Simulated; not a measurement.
Ordered cells of (Al,Ga)N on the zincblende lattice and the end members AlN and GaN in the same lattice type (10.43 and 11.37 Å³ an atom), all relaxed with r2SCAN in a PAW code; x is the share of Ga. Computed values alone, no measurements; non-magnetic cells, some hypothetical.

- AlGaN2 (P-4m2, 4 atoms): space group P-4m2 (No. 115), tetragonal; a = 3.138 Å, c = 4.423 Å in the conventional setting, 10.89 Å³ an atom. Al has 4 N at 1.89 Å; N has 2 Al at 1.89 Å and 2 Ga at 1.95 Å; Ga has 4 N at 1.95 Å.
- AlGaN2 (P-4m2, 8 atoms): space group P-4m2 (No. 115), tetragonal; a = 3.138 Å, c = 8.851 Å in the conventional setting, 10.89 Å³ an atom. Al is surrounded by 4 N at 1.89–1.90 Å; N is surrounded by 4 Al at 1.90 Å; N is surrounded by 2 Al at 1.89 Å and 2 Ga at 1.95 Å; Ga is surrounded by 4 N at 1.94–1.95 Å; N is surrounded by 4 Ga at 1.94 Å.
- AlGa3N4 (R3m, 8 atoms): space group R3m (No. 160), trigonal; conventional cell a = 3.158 Å, c = 30.948 Å, 11.14 Å³ an atom. Around Al lie 4 N at 1.88–1.92 Å; around Ga lie 4 N at 1.94–1.96 Å; around Ga lie 4 N at 1.94–1.95 Å; around N lie 3 Al at 1.92 Å and 1 Ga at 1.96 Å; around N lie 4 Ga at 1.94–1.95 Å; around N lie 1 Al at 1.88 Å and 3 Ga at 1.94 Å.
- AlGa3N4 (Pmm2, 8 atoms): it is orthorhombic, Pmm2 (No. 25); a = 3.158 Å, b = 6.318 Å, c = 4.463 Å in the conventional setting, 11.13 Å³ an atom. Around Al lie 4 N at 1.89–1.90 Å; around N lie 2 Al at 1.90 Å and 2 Ga at 1.96 Å; around Ga lie 4 N at 1.94–1.96 Å; around N lie 1 Al at 1.89 Å and 3 Ga at 1.95 Å; around Ga lie 4 N at 1.94–1.95 Å; around N lie 4 Ga at 1.94 Å.

```json
{"cell": "AlGaN2 (P-4m2, 4 atoms)", "x": "0.500", "energy above the end members (meV/atom)": "+1", "volume against the straight line (%)": "-0.1"}
{"cell": "AlGaN2 (P-4m2, 8 atoms)", "x": "0.500", "energy above the end members (meV/atom)": "+2", "volume against the straight line (%)": "-0.1"}
{"cell": "AlGa3N4 (R3m, 8 atoms)", "x": "0.750", "energy above the end members (meV/atom)": "+4", "volume against the straight line (%)": "0.0"}
{"cell": "AlGa3N4 (Pmm2, 8 atoms)", "x": "0.750", "energy above the end members (meV/atom)": "+1", "volume against the straight line (%)": "-0.1"}
```
The energies are static r2SCAN values for these orderings, counted from the weighted end members.

Time and hardware: 26 timed runs behind this (inputs of 2 to 8 atoms) took 0.28 s to 1.7 min of wall time each (median 9.6 s), on 2 to 8 threads of various AMD EPYC, Arm Neoverse and Intel Xeon processors. Of these: r2SCAN single point (6 runs), 0.4 to 28 s each; r2SCAN relaxation (6 runs), 1.3 to 88 s each. Launch command of the longest: `dft run input.yaml --threads 2 --pin off --max-ram 29491MiB --backend cpu --events-out ev --progress --plain --runs-dir out`. Each time covers all that its run computed. The hosts were shared, so the times are rough. The program was a development build.
